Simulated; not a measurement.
A relaxation computed with an electronic-structure code, from input to last step.

```yaml
crystal:
  lattice:
    - [2.8591544303, 0.0, 0.0]
    - [-1.4295772151, 2.47610037, 0.0]
    - [0.0, 0.0, 2.788672256]
  atoms:
    - { symbol: B, position: [0.0, 0.0, 0.0] }
    - { symbol: W, position: [0.6666666667, 0.3333333333, 0.5] }
basis:
  ecutwfc: 420
kpoints:
  mp_grid: { grid: [9, 9, 6] }
hamiltonian:
  xc: pbe
scf:
  occupations: { method: gaussian, width: 0.1 }
  lower_state_search: "off"
output:
  forces: true
  stress: true
  eigenvalues: true
relax:
  adjacent_minimum: "off"
  f_tol: 0.04
  max_steps: 70
  cell: { stress_tol: 0.4 }
```

```bash
dft run input.yaml --threads 1 --pin off --max-ram 2560MiB --backend cpu --events-out ev --progress --plain --runs-dir out
```

The calculation used DFT PBE, scalar-relativistic, plane waves, PAW.

Of 6 frames 6 are shown, positions in Å and forces in eV/Å; the SCF threshold varies from step to step. Steps run on the plane waves of an earlier cell, with a Pulay correction in the pressure. The basis is chosen afresh for the last frame, the zero of the energies, and at times for earlier ones too; energy and pressure step there, also at an unchanged geometry. Here that happened at step 6 (-3 meV/atom, 0.2 GPa); the frames before carry an error of that size.

```xyz
2
Lattice="2.8592 0.0000 0.0000 -1.4296 2.4761 0.0000 0.0000 0.0000 2.7887" Properties=species:S:1:pos:R:3:forces:R:3 pbc="T T T" step=1 free_energy_over_end_meV_per_atom=313.84 pressure_GPa=63.34
B     0.0000    0.0000    0.0000    0.0000    0.0000    0.0000
W     1.4296    0.8254    1.3943    0.0000    0.0000    0.0000
2
Lattice="2.9551 0.0000 0.0000 -1.4776 2.5592 0.0000 0.0000 0.0000 2.9239" Properties=species:S:1:pos:R:3:forces:R:3 pbc="T T T" step=2 free_energy_over_end_meV_per_atom=32.03 pressure_GPa=14.32
B     0.0000    0.0000    0.0000    0.0000    0.0000    0.0000
W     1.4776    0.8531    1.4619    0.0000    0.0000    0.0000
2
Lattice="2.9371 0.0000 0.0000 -1.4686 2.5436 0.0000 0.0000 0.0000 3.0449" Properties=species:S:1:pos:R:3:forces:R:3 pbc="T T T" step=3 free_energy_over_end_meV_per_atom=5.13 pressure_GPa=3.81
B     0.0000    0.0000    0.0000    0.0000    0.0000    0.0000
W     1.4686    0.8479    1.5224    0.0000    0.0000    0.0000
2
Lattice="2.9655 0.0000 0.0000 -1.4828 2.5682 0.0000 0.0000 0.0000 3.0331" Properties=species:S:1:pos:R:3:forces:R:3 pbc="T T T" step=4 free_energy_over_end_meV_per_atom=2.80 pressure_GPa=-0.54
B     0.0000    0.0000    0.0000    0.0000    0.0000    0.0000
W     1.4828    0.8561    1.5165    0.0000    0.0000    0.0000
2
Lattice="2.9616 0.0000 0.0000 -1.4808 2.5648 0.0000 0.0000 0.0000 3.0352" Properties=species:S:1:pos:R:3:forces:R:3 pbc="T T T" step=5 free_energy_over_end_meV_per_atom=2.72 pressure_GPa=-0.02
B     0.0000    0.0000    0.0000    0.0000    0.0000    0.0000
W     1.4808    0.8549    1.5176    0.0000    0.0000    0.0000
2
Lattice="2.9616 0.0000 0.0000 -1.4808 2.5648 0.0000 0.0000 0.0000 3.0352" Properties=species:S:1:pos:R:3:forces:R:3 pbc="T T T" step=6 free_energy_over_end_meV_per_atom=0.00 pressure_GPa=0.13
B     0.0000    0.0000    0.0000    0.0000    0.0000    0.0000
W     1.4808    0.8549    1.5176    0.0000    0.0000    0.0000
```

The start puts this composition into another compound's structure type, which needn't suit it. At the end the space group is P-6m2 (tolerance 0.05 Å).

The k mesh is coarse. Spin–orbit coupling is left out, which can shift energies with elements as heavy as these.

Timing: the PBE cell relaxation behind this (2 atoms in its input) took 12 s of wall time on one thread (processor not recorded). The program was a development build.
